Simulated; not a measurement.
Predict the output of the script below (unnamed code's Python interface).

`prototypes_ti3ga.py`:
```python
'''Ti3Ga on common prototypes, each relaxed.'''

from dataclasses import dataclass
import logging
import sys
import warnings

import dft as az
import numpy as np
import pandas as pd
import spglib

logging.basicConfig(stream=sys.stdout, format='%(levelname)s %(message)s')
logger = logging.getLogger('calc')
logger.setLevel(logging.INFO)


@dataclass
class Settings:
    functional: str = 'pbesol'
    cutoff: int = 460
    kspacing: float = 0.3
    occupations: str = 'fermi_dirac'
    smearing_width: float = 0.05


settings = Settings()


def fe3al(a_site, b_site, a):
    return (
        az.Lattice.fcc(a)
        .space_group(225)
        .atom(a_site, [0, 0, 0])
        .atom(b_site, [0.5, 0.5, 0.5])
        .atom(b_site, [0.25, 0.25, 0.25])
        .primitive()
    )


def reo3(first, second, a):
    return (
        az.Lattice.cubic(a)
        .space_group(221)
        .atom(first, [0, 0, 0])
        .atom(second, [0.5, 0, 0])
    )


def cu3au(first, second, a):
    return (
        az.Lattice.cubic(a)
        .space_group(221)
        .atom(first, [0, 0, 0])
        .atom(second, [0, 0.5, 0.5])
    )


def compute(name, crystal):
    calc = (
        crystal.calculation()
        .functional(settings.functional)
        .basis(settings.cutoff)  # a bare number is in eV
        .kpoints(spacing=settings.kspacing)
        .occupations(settings.occupations, width=settings.smearing_width)  # the run then minimises F = E - TS
        .stress()  # GPa
        .band_table()
    )
    calc = calc.relax(force_tolerance=0.03, cell=True)
    return calc.run(threads=1, pin='off')

def relaxed_twice(name, crystal):
    # the second pass draws mesh and plane waves anew for the relaxed cell
    first = compute(name, crystal)
    again = az.Crystal(lattice=az.Lattice.of(first.lattice.cell_ang))
    for site in first.report['lattice']['sites']:
        again = again.atom(site['symbol'], site['position_frac'])
    return compute(name, again)


def space_group(outcome):
    sites = outcome.report['lattice']['sites']
    kinds = sorted({site['symbol'] for site in sites})
    cell = (outcome.lattice.cell_ang, [site['position_frac'] for site in sites], [kinds.index(site['symbol']) for site in sites])
    return spglib.get_spacegroup(cell, symprec=0.01)


def pressure_gpa(outcome):
    return float(np.trace(outcome.report['stress_gpa']) / 3)

# a is a first guess in angstrom
warnings.simplefilter('ignore', az.DeckWarning)

phases = {}
phases['Fe3Al'] = fe3al('Ga', 'Ti', 6.4)
phases['ReO3'] = reo3('Ga', 'Ti', 4.4)
phases['Cu3Au'] = cu3au('Ga', 'Ti', 4.03)

done = {}
for name, crystal in phases.items():
    try:
        done[name] = relaxed_twice(name, crystal)
    except az.NonConvergedError as error:
        print(name, 'did not converge:', str(error)[:120])

energy = {name: o.report['energy_sigma0_ev'] / len(o.lattice.sites) for name, o in done.items()}
lowest = min(energy.values())
rows = [(name, len(o.lattice.sites), 1000 * (energy[name] - lowest), space_group(o), pressure_gpa(o)) for name, o in done.items()]
rows.sort(key=lambda row: row[2])
print(pd.DataFrame(rows, columns=['phase', 'atoms', 'dE (meV/atom)', 'space group', 'P (GPa)']).round(4).to_string(index=False))
```

```console
$ python prototypes_ti3ga.py
phase  atoms  dE (meV/atom) space group  P (GPa)
Cu3Au      4         0.0000 Pm-3m (221)  -0.0190
Fe3Al      4       142.4181 Fm-3m (225)  -0.0017
 ReO3      4      1847.9670 Pm-3m (221)   0.0428
```

For the metals among these phases the mesh is modest: differences between phases can be off by up to 40 meV an atom. Pressure is positive in compression. The cells are built on prototypes, so most aren't the phase found in nature. Rows bear the name of their start, and a relaxation keeps or raises the symmetry. Differences under about 40 meV an atom lie within the error of mesh and functional. Hardware and time: 64 s on 1 thread of Arm Neoverse V1 (shared host), peak memory 0.52 GiB.
